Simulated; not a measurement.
# K4BeP2, a known structure type with other elements, at an estimated volume

```yaml
crystal:
  lattice:
    - [2.83896, 4.91723, 0.00000]
    - [-2.83896, 4.91723, 0.00000]
    - [0.00000, -3.27815, 8.59581]
  atoms:
    - { symbol: Be, position: [0.00000, 0.00000, 0.00000] }
    - { symbol: K, position: [0.37615, 0.37615, 0.12845] }
    - { symbol: K, position: [0.62385, 0.62385, 0.87155] }
    - { symbol: P, position: [0.07985, 0.07985, 0.23955] }
    - { symbol: P, position: [0.92015, 0.92015, 0.76045] }
    - { symbol: K, position: [0.20833, 0.20833, 0.62499] }
    - { symbol: K, position: [0.79167, 0.79167, 0.37501] }
```

Single point with PBE, no spin polarisation. Cutoff 420 eV, PAW datasets, 5×5×5 Γ-centred k mesh, fermi-dirac filling (width 0.1 eV).

Charges: Bader charges in e: K +0.74, Be +1.39, P -2.17. In the mean Be gives up most and P takes most.
Band edges: Within 0.7 eV of the edges, the states project mainly on P p (87 %) below the gap and on K s (63 %) and P s (20 %) above it.
Stress: The pressure is -1.2 GPa (compression positive), so with the atoms held at these fractions the cell would first shrink. The principal stresses -2.3, -0.6, -0.6 GPa differ, so its shape would change too.
Electronic structure: The gap is 1.03 eV, indirect (the least direct gap found is 1.05 eV). A semilocal functional usually gives too small a gap.

Origin: a known structure type with other elements, at an estimated volume, so it need not be a known compound.

Run time: the run behind this (7 atoms in its input) needed 72 s of wall time on one thread (processor not recorded). The program was a development build.
